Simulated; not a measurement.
# RaAlSiH (space group P3m1, from a cell of BaAlSiH)

Computed with an electronic-structure code (plane waves, PAW, 600 eV cutoff): PBE, scalar-relativistic, no spin polarisation, Γ-centred 6×6×4 mesh, 0.05 eV Gaussian smearing; PAW files: the program's generated set soft_2.

```yaml
crystal:
  lattice:
    - [4.37796, 0.00000, 0.00000]
    - [-2.18898, 3.79143, 0.00000]
    - [0.00000, 0.00000, 5.43023]
  atoms:
    - { symbol: Al, position: [0.66667, 0.33333, 0.46329] }
    - { symbol: Ra, position: [0.00000, 0.00000, 0.99680] }
    - { symbol: H, position: [0.66667, 0.33333, 0.14400] }
    - { symbol: Si, position: [0.33333, 0.66667, 0.53881] }
```

The cell came from substitution into a structure type; whether the compound takes it is for experiment to say.

Cell and atoms are those of this level's equilibrium.

Path: Γ–M–K–Γ–A–L–H–A | L–M | H–K, with Γ = (0.000, 0.000, 0.000), M = (0.500, 0.000, 0.000), K = (0.333, 0.333, 0.000), A = (0.000, 0.000, 0.500), L = (0.500, 0.000, 0.500), H = (0.333, 0.333, 0.500) in reciprocal vectors of the calculation's cell.

Is it a metal or an insulator, and if it has a gap, where are the band edges on this path?

An insulator with a gap of 0.81 eV on the path, the valence band topping between H and A and the conduction band bottoming between L and M; the smallest direct gap is 1.15 eV.

Levels between -4 and 4 eV from the Fermi level at the path's named points:
```tsv
point	below E_F (eV)	above E_F (eV)
Γ	-0.99 -0.66 -0.66	0.94 2.83 2.83 3.88
M	-3.34 -1.34 -0.73	0.43 1.88 3.04 3.38
K	-3.28 -3.01 -1.01	1.15 2.75 3.79
A	-0.52 -0.43 -0.43	1.31 1.82 1.82 2.62 2.68 2.68
L	-3.32 -1.77 -0.87	1.34 2.98 3.70
H	-2.93 -2.30 -0.45	2.36 3.78 3.92
```

Semilocal functionals underestimate band gaps, commonly by a third or more. No spin–orbit coupling, a notable omission for heavy elements.

Timing: the PBE single point behind this (4 atoms in its input) needed 41 s of wall time on 2 threads of Arm Neoverse V2. Launch command: `dft run input.yaml --threads 2 --pin off --max-ram 3072MiB --backend cpu --events-out ev --progress --plain --runs-dir out`. The host was shared, so the time is rough. The program was a development build.
